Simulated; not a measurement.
# Pt(100) / 3 layers Pd(100) / Pt(100): resistance against film thickness

How does the resistance across the layers grow with the film in Pt(100) / 3 layers Pd(100) / Pt(100)?

Method: plane-wave DFT, PBEsol, PAW files; ballistic transport by layer matching (Landauer), zero bias.

### 1. The starting structure

The cell holds 11 atoms: 8 Pt and 3 Pd. Its edges and angles: a = 2.773 Å, b = 2.773 Å, c = 21.517 Å, α = 86.3°, β = 86.3°, γ = 90.0°. It derives from Pt and Pd. Regions: lead, 8 atoms (8 Pt); films, 3 atoms (3 Pd). The structure is stacked along c, and the current runs across the ab planes.

### 2. With 3 layers

The film is laid into the lead at the lead's in-plane lattice, and the cell closes on the lead's own image. The mesh across the current, 26×26, is finer than the density's, because channels open and close sharply across the zone. Energies from -1 to 1 eV in steps of 0.036 eV cover the slope of the Fermi function at 300 K, so the program can form a conductance.

Contents of input.yaml:

```yaml
crystal:
  lattice:
    - [2.7731313745, 0.0, 0.0]
    - [0.0, 2.7731313745, 0.0]
    - [1.3865656872, 1.3865656872, 21.4270717749]
  atoms:
    - { symbol: Pt, position: [0.9771212322, 0.9771212322, 0.0457575356] }
    - { symbol: Pt, position: [0.4313636966, 0.4313636966, 0.1372726069] }
    - { symbol: Pt, position: [0.8856061609, 0.8856061609, 0.2287876781] }
    - { symbol: Pt, position: [0.3398486253, 0.3398486253, 0.3203027493] }
    - { symbol: Pd, position: [0.7946465717, 0.7946465717, 0.4107068566] }
    - { symbol: Pd, position: [0.25, 0.25, 0.5] }
    - { symbol: Pd, position: [0.7053534283, 0.7053534283, 0.5892931434] }
    - { symbol: Pt, position: [0.1601513747, 0.1601513747, 0.6796972507] }
    - { symbol: Pt, position: [0.6143938391, 0.6143938391, 0.7712123219] }
    - { symbol: Pt, position: [0.0686363034, 0.0686363034, 0.8627273931] }
    - { symbol: Pt, position: [0.5228787678, 0.5228787678, 0.9542424644] }
kpoints:
  mp_grid: { grid: [14, 14, 2] }
hamiltonian:
  xc: pbesol
scf:
  occupations: { method: fermi_dirac, width: 0.1 }
output:
  transmission: { leads: [[0, 1]], kmesh: [26, 26], e_range: [-1.0, 1.0], de: 0.036 }
  write_potential: true
  write_density: true
  volumetric_format: npy
  elf: true
```

The run is started by

```
$ dft run input.yaml --threads 4 --pin off --max-ram 8192MiB --backend cpu --events-out ev --progress --plain --runs-dir out
```

Numbers of over 12 decimals in the logs are rounded to 6 here.

The program printed:

```text
Warning: crystal.symmetry: narrowed to the stabiliser of the k-point mesh — unitary ops 16 → 4; excluded 12 operations that carry a point of the 14×14×2 mesh (shift [0, 0, 0]) off the mesh (the run samples exactly the mesh kpoints.mp_grid names, as under crystal.symmetry.detect: false, and its converged state has the mesh's symmetry, not the crystal's; ε∞, the Born charges and the force constants of a linear response (`dielectric:` by the response, `phonons.method: dfpt`) are averaged over those of the crystal's operations that the state keeps within a tolerance, where `mesh_tensors`, `unaveraged_element` or `gamma_mean_max_change_ev_ang2` stands beside them; [rest of the remark cut]
Engine: dft, x86_64-unknown-linux-gnu
Pseudopotentials: kind: paw
Pseudopotential: Pt, paw, valence charge 18, recommended cutoff 420 eV (normal), Pt.paw
Pseudopotential: Pd, paw, valence charge 18, recommended cutoff 420 eV (normal), Pd.paw
Functional definition: PBEsol
  exchange = pbesol_x
  correlation = pbesol_c
Crystal: 11 atoms, lattice volume = 164.780 Å³
Basis set: ecut = 420 eV, 3275 PW (Γ)
Bands: 119, of which v1, the nominal top of the filled ones, is band 99 counted from 1 (98 counted from 0)
Symmetry: 4 space group operations
k-points: 114 of 392
Non-local potential: Pt, projectors of the file, l = 0: 3, l = 1: 2, l = 2: 2, l = 3: 1
Non-local potential: Pd, projectors of the file, l = 0: 2, l = 1: 2, l = 2: 2, l = 3: 1
PAW form: soft (Blöchl's): semilocal exchange-correlation on the pseudo side does not see the compensation charge
PAW frozen core: Pt, regenerated for the run's functional, and the local potential with it (the file was generated under x = pbe(κ = 0.804, μ = 0.219515), c = pbe(β = 0.066725))
PAW frozen core: Pd, regenerated for the run's functional, and the local potential with it (the file was generated under x = pbe(κ = 0.804, μ = 0.219515), c = pbe(β = 0.066725))
PAW one-centre angular grid: Pt, 590 points (default); XC on 64 Gauss nodes
PAW one-centre angular grid: Pd, 590 points (default); XC on 64 Gauss nodes
Initial density: superposition of atomic densities (neutral atoms: chi_scale 0, normalization atom), corrected by the library's trained network
Initial wavefunctions: pseudopotential atomic-orbital guess
Functional: x = pbesol(κ = 0.804, μ = 0.123457), c = pbesol(β = 0.046)
SCF iter   1: F=—  HF=-119790.942580 eV  |F-HF|=—  |Δ(HF+E_count)|=         —  Δρ=8.34e-3  dr2=1.37e-1  ethr=1.77e-3  ⟨swp⟩=5.2  Hψ=45952  notcnv=0  defer=543
preconditioner: auto → Kerker (q_TF=auto, 2.813 Å⁻¹)  [metal: Δε(μ)=0.003 eV  Ē_g=8.729 eV  σ=0.100 eV  W_gap=0.01  n_scr=66 (ndim 8)  ℏωp=30.3 eV  f_vac=0.000  D(μ)=19.20/eV (n_scr^D=254)]
SCF iter   2: F=—  HF=-119790.922995 eV  |F-HF|=—  |Δ(HF+E_count)|=   1.96e-2  Δρ=3.80e-3  dr2=7.34e-2  ethr=6.91e-5  ⟨swp⟩=1.7  Hψ=16251  notcnv=0  defer=544
SCF iter   3: F=—  HF=-119790.917264 eV  |F-HF|=—  |Δ(HF+E_count)|=   5.73e-3  Δρ=9.99e-4  dr2=1.92e-2  ethr=3.71e-5  ⟨swp⟩=1.0  Hψ=12768  notcnv=0  defer=544
SCF iter   4: F=—  HF=-119790.916814 eV  |F-HF|=—  |Δ(HF+E_count)|=   4.51e-4  Δρ=4.36e-4  dr2=7.22e-3  ethr=9.70e-6  ⟨swp⟩=1.0  Hψ=12761  notcnv=0  defer=544
SCF iter   5: F=—  HF=-119790.916738 eV  |F-HF|=—  |Δ(HF+E_count)|=   7.57e-5  Δρ=1.60e-4  dr2=7.62e-4  ethr=3.65e-6  ⟨swp⟩=1.0  Hψ=12761  notcnv=0  defer=544
SCF iter   6: F=—  HF=-119790.916734 eV  |F-HF|=—  |Δ(HF+E_count)|=   3.50e-6  Δρ=2.30e-5  dr2=8.95e-6  ethr=3.85e-7  ⟨swp⟩=1.0  Hψ=12761  notcnv=0  defer=544
SCF iter   7: F=—  HF=-119790.916783 eV  |F-HF|=—  |Δ(HF+E_count)|=   4.87e-5  Δρ=9.74e-6  dr2=2.44e-7  ethr=4.52e-9  ⟨swp⟩=1.4  Hψ=12862  notcnv=0  defer=544
SCF iter   8: F=-119790.916783 eV  HF=-119790.916783 eV  |F-HF|=7.13e-8  |Δ(HF+E_count)|=   2.89e-8  Δρ=2.57e-6  dr2=7.41e-8  ethr=5.05e-11  ⟨swp⟩=7.4  Hψ=34983  notcnv=0
SCF 1 converged in 8 iterations: F = -119790.916783 eV  dr2 = 7.41e-8
  greatest PAW one-centre occupation: 1.000 electrons in one spin orbital (limit 2), on the Pt atom at site 7 (counted from 0), in its partial waves of l = 0
transmission: 732 of 7320 steps passed
transmission: 1464 of 7320 steps passed
[...]
transmission: 7320 of 7320 steps passed
SCF converged after 8 iterations
Free energy (F): -119790.916783 eV
Harris-Foulkes:  -119790.916783 eV  (|F-HF|=7.13e-8)
Internal energy: -119790.303590 eV  (E = F + TS)
E sigma→0 (E₀):  -119790.610187 eV
Entropy (-TS):   -0.613193 eV (-55.745 meV/atom)
Fermi energy:    22.295298 eV
--- Per-component energies (eV) ---
  E_band       = -1466.245201
  E_kinetic    = 6643.003270
  E_local      = -16978.232051  (includes V_loc(G=0)·N_el)
  E_nonlocal   = 2281.099741
  E_hartree    = 6478.738404
  E_xc         = -2586.471765
  E_vxc        = -3053.755527  (∫ρ·V_xc dr)
  E_paw        = -85584.568450  (= ΣΔE_a)
  E_vpaw       = -3315.833023  (= ΣTr[D̂ρ^β])
  E_aug_tail   = 0.002180  (compensation charges beyond the density's cutoff)
  E_ewald      = -30047.078342
  E_core_change = 3.203422  (= ΣΔE_core)
  E_smearing   = -0.613193  (= −TS)
  E_closure    = -0.000000  (closes the sum)
  Σ components = -119790.916783   (vs F -119790.916783, Δ=0.00e0)
--- Band table (eV; the first three rows and the last of 114) ---
  k-point 0: bands = [... 95 lower, 21.6129, 21.6844, 21.6847, 21.7250, 21.7252, 21.9579, 22.0169, 22.2415, ... 16 higher]
  k-point 1: bands = [... 95 lower, 21.3809, 21.7822, 21.8030, 22.1142, 22.1661, 22.1663, 22.1877, 22.2691, ... 16 higher]
  k-point 2: bands = [... 95 lower, 21.4206, 21.6489, 21.7148, 21.7856, 21.9134, 22.0422, 22.0666, 22.1955, ... 16 higher]
  k-point 113: bands = [... 95 lower, 22.7870, 22.7870, 22.9129, 22.9129, 24.3074, 24.7697, 25.3094, 26.0667, ... 16 higher]
--- Transmission ---
  basis      : 69 plane waves across, 40 finite elements along
  points     : 183, standing for a mesh of 26 x 26
  filling    : by the input's occupations and mesh, since the crystals that have channels conduct as metals do. If one of these is a semiconductor, that mesh has misplaced its level
  energies   : 56 from -1.000000 to 0.980000 eV about the Fermi level, 0.036000 eV apart; the leads are filled to 0.000000 eV, and channels, transmission and decay are at 0.008000 eV
  crystal 0  : Pt1, at the sites [0, 1], period 1.9609 Å, over 15.69 Å; its Hamiltonian steps by up to 5.8 meV
    offset         : up to 0.0000 Å between an atom of the period and one for which it stands
    filled         : 8.9 meV over the level at which it is neutral
    channels       : 2.177515e0 a spin
    conductance    : 2.1992e15 S/m² at 300 K; may be off by some 0.0 % by where its bands' edges are placed, 5.0 % from the k-mesh, 1.5 % from the distance to neutral
    slowest decay  : 0.0292 /Å at (-0.4615, 0.3846)
  junction   : crystal 0 to crystal 0, 0.70 to 20.16 Å
    transmission   : 1.673659e0 a spin
    conductance    : 1.6965e15 S/m² at 300 K (1.7146e15 on every other point, 1.6906e15 on every other energy)
    error estimate : 0.4 % from the energy spacing and 0.2 % from band edges of the leads and from resonances (wavevectors taken as independent; lower de), 4.0 % from the k-mesh, 4.3 % from the steps of its leads' Hamiltonians or their offsets (lay more layers), 2.1 % from the distance to neutral
    resistance     : 1.3473e-4 Ω µm² beyond half of each lead's own
```

Wall time 2.2 min (4 threads of AMD EPYC 9R45, shared host); peak memory 1.7 GiB.

The column dr2 measures how far the density is from self-consistency, as an energy; F and HF (Harris–Foulkes) agree once it is small.

Numbers from this step:

* free energy: -119790.9168 eV
* energy at zero smearing: -119790.6102 eV
* Fermi energy: 22.30 eV
* cell area: 7.690 Å²
* step of the lead's potential: 5.8 meV
* ballistic conductance of the lead: 2.20e15 S/m²
* estimated errors of the lead's conductance: 0, 5, 1.5 % (band edges, k-mesh, distance from neutral)
* lead conductance per cell: 2.183 G₀
* conductance of the junction: 1.70e15 S/m²
* junction conductance per cell: 1.684 G₀
* estimated errors of the junction's conductance: 0.4, 0.2, 4, 4.3, 2.1 % (energy step, band edges, k-mesh, leads' steps, distance from neutral)
* area resistance that the stack adds (contact term taken off, spin by spin): 0.1347 fΩ m²

Per spin. The transmission, zone mean by energy, zero at the Fermi level:

energy (eV), transmission, zone mean and a bar from the least value:
```
   -1.000       1.68 ####################
   -0.892       1.72 #####################
   -0.820       1.75 ######################
   -0.712       1.75 ######################
   -0.640       1.83 #######################
   -0.532       1.98 ###########################
   -0.424       2.08 #############################
   -0.352       2.12 ##############################
   -0.244       2.13 ##############################
   -0.208       2.14 ##############################
   -0.136       2.00 ###########################
   -0.064       1.91 #########################
    0.008       1.67 ####################
    0.044       1.49 ################
    0.116       1.21 ##########
    0.224       0.97 #####
    0.332       0.89 ####
    0.404       0.81 ##
    0.512       0.72 
    0.620       0.73 
    0.692       0.72 
    0.800       0.72 
    0.872       0.75 #
    0.980       0.76 #
```

Per spin. Table of open channels, zone mean, lead by energy, zero at the Fermi level:

| energy (eV) | open channels, zone mean, lead |
| --- | --- |
| -1.000 | 1.95 |
| -0.928 | 1.96 |
| -0.856 | 1.98 |
| -0.784 | 1.98 |
| -0.712 | 1.91 |
| -0.676 | 1.96 |
| -0.604 | 2.01 |
| -0.532 | 2.11 |
| -0.460 | 2.15 |
| -0.388 | 2.26 |
| -0.316 | 2.32 |
| -0.244 | 2.41 |
| -0.172 | 2.42 |
| -0.100 | 2.50 |
| -0.028 | 2.34 |
| 0.008 | 2.18 |
| 0.080 | 1.71 |
| 0.152 | 1.52 |
| 0.224 | 1.32 |
| 0.296 | 1.14 |
| 0.368 | 1.14 |
| 0.440 | 1.03 |
| 0.512 | 0.854 |
| 0.584 | 0.913 |
| 0.656 | 0.889 |
| 0.692 | 0.901 |
| 0.764 | 0.859 |
| 0.836 | 0.859 |
| 0.908 | 0.859 |
| 0.980 | 0.859 |

Transmission over k1 and k2. At 0.0080 eV from the Fermi level.

Ten even steps from '_' (0.00) to '@' (3.21):
```
++::____****####****++++==@@==++++****####****____::
____::++******====______++@@++______====******++::__
____++++++++--==--======##@@##======--==--++++++++__
==****++++++++++++::----##%%##----::++++++++++++****
%%****++++++++++++==----######----==++++++++++++****
####**--++++++++++++==--######--==++++++++++++--**##
####====++++++++++++++--******--++++++++++++++====##
##**==--++++++++++++++++++++++++++++++++++++++--==**
##**__==::==++++++++++++******++++++++++++==::==__**
##++__==----==++++++++++******++++++++++==----==__++
--++__==--------++++++++******++++++++--------==__++
--==++########**++******==%%==******++**########++==
==@@@@@@%%####**++******%%@@%%******++**####%%@@@@@@
--==++########**++******==%%==******++**########++==
--++__==--------++++++++******++++++++--------==__++
##++__==----==++++++++++******++++++++++==----==__++
##**__==::==++++++++++++******++++++++++++==::==__**
##**==--++++++++++++++++++++++++++++++++++++++--==**
####====++++++++++++++--******--++++++++++++++====##
####**--++++++++++++==--######--==++++++++++++--**##
%%****++++++++++++==----######----==++++++++++++****
==****++++++++++++::----##%%##----::++++++++++++****
____++++++++--==--======##@@##======--==--++++++++__
____::++******====______++@@++______====******++::__
++::____****####****++++==@@==++++****####****____::
%%++____==%%##########----==----##########%%==____++
```
Columns: k1 (b1) from -0.5 to 0.462; rows upwards: k2 (b2) from -0.5 to 0.462.

Open channels over k1 and k2. At 0.0080 eV from the Fermi level.

Ten even steps from '_' (0.00) to '@' (4.00):
```
++::::__####@@@@@@@@++++++@@++++++@@@@@@@@####__::::
__::::########++++______++@@++______++++########::::
____##++++++++##++++++++@@@@@@++++++++##++++++++##__
++####++++++++++++::::::######::::::++++++++++++####
@@####++++++++++++++::::######::::++++++++++++++####
@@@@##++++++++++++++++::######::++++++++++++++++##@@
@@@@++##++++++++++++++++######++++++++++++++++##++@@
@@@@++++++++++++++++++++++++++++++++++++++++++++++@@
@@@@__++::++++++++++++++++++++++++++++++++++::++__@@
@@++__++::::++++++++++++++++++++++++++++++::::++__++
++++__++::::::++++++++++++++++++++++++++::::::++__++
++++++@@########++++++++++##++++++++++########@@++++
++@@@@@@########++++++++##@@##++++++++########@@@@@@
++++++@@########++++++++++##++++++++++########@@++++
++++__++::::::++++++++++++++++++++++++++::::::++__++
@@++__++::::++++++++++++++++++++++++++++++::::++__++
@@@@__++::++++++++++++++++++++++++++++++++++::++__@@
@@@@++++++++++++++++++++++++++++++++++++++++++++++@@
@@@@++##++++++++++++++++######++++++++++++++++##++@@
@@@@##++++++++++++++++::######::++++++++++++++++##@@
@@####++++++++++++++::::######::::++++++++++++++####
++####++++++++++++::::::######::::::++++++++++++####
____##++++++++##++++++++@@@@@@++++++++##++++++++##__
__::::########++++______++@@++______++++########::::
++::::__####@@@@@@@@++++++@@++++++@@@@@@@@####__::::
@@++____++@@@@@@@@@@@@++++++++++@@@@@@@@@@@@++____++
```
Columns: k1 (b1) from -0.5 to 0.462; rows upwards: k2 (b2) from -0.5 to 0.462.

Electrostatic potential energy in the ca plane at fractional y = 0.069, with atoms of Pt within 0.2 Å of it. With pseudopotentials it is smooth inside the atoms' cores, unlike the true potential.

Ten even steps from '0' (-45 eV) to '9' (25 eV), each cell a mean:
```
72002799999720048999998767999999999999864479
85224899999841258999998656899999998899998899
98778999999975579999999767999999998899999999
99999998889998899877899989998778999999988899
99999998889999999854589999996446999999843479
97568999899999999854589999985325899999610048
73114899999976789976799999996335899999500038
61002799999842369999999888998667999999610048
```
Columns run along c (16.0 Å, from fractional 0.00 to 0.74 of the cell; values clipped at the 3rd and 97th percentile), rows up along a (2.8 Å).

ELF in the ca plane at fractional y = 0.069, with atoms of Pt within 0.2 Å of it. It is the smooth field of the valence electrons, not physical close to the nuclei.

Ten even steps from '0' (0.16) to '9' (0.68), each cell a mean:
```
38998310001379852101101353100110000001246531
25785210011268842111101454100000001100122211
12332111111235532112111243100000001100122111
11221112221112212234321111001331000001122211
11221112221111111246421000014664100001257531
13442111211112111246421000015775200002489962
36885211111234422234321000014775100002599973
48998310001268742112211121002553100001489962
```
Columns run along c (16.0 Å, from fractional 0.00 to 0.74 of the cell), rows up along a (2.8 Å).

Valence density in the ca plane at fractional y = 0.069, with atoms of Pt within 0.2 Å of it. It is the smooth field of the valence electrons, not physical close to the nuclei.

Ten even steps from '0' (0.16 × 1e0 e/Å³) to '9' (9.89 × 1e0 e/Å³), each cell a mean:
```
04884000000036520000000111000000000000012200
01442000000024410000000121000000000000000000
00110000000001100000000010000000000000000000
00000000000000000001000000000000000000000000
00000000000000000012100000001331000000023200
00110000000000000012100000002662000000158620
02552000000001100001000000001552000000169830
15984000000024310000000000000110000000147620
```
Columns run along c (16.0 Å, from fractional 0.00 to 0.74 of the cell), rows up along a (2.8 Å).

The lead's potential steps by 5.8 meV from period to period, small in itself. The program estimates the junction's conductance to 4 % from the k-mesh, 2.1 % from the leads' distance from neutral and 4.3 % from their steps.

By hand: 1/G − 1/G_lead = 1/1.696 − 1/2.199 = 0.135 fΩ m² with G in 10¹⁵ S/m².

[end of part 1 of 3]

[Logs are printed without paths, hosts, clocks, repeated set-up lines and the standing remarks that a program may print on its own settings, such as how far it seeks lower states.]

[Hosts, paths, dates, database ids (printed as entryN), source tags and the programs' standing remarks are cut or masked in the printed files.]
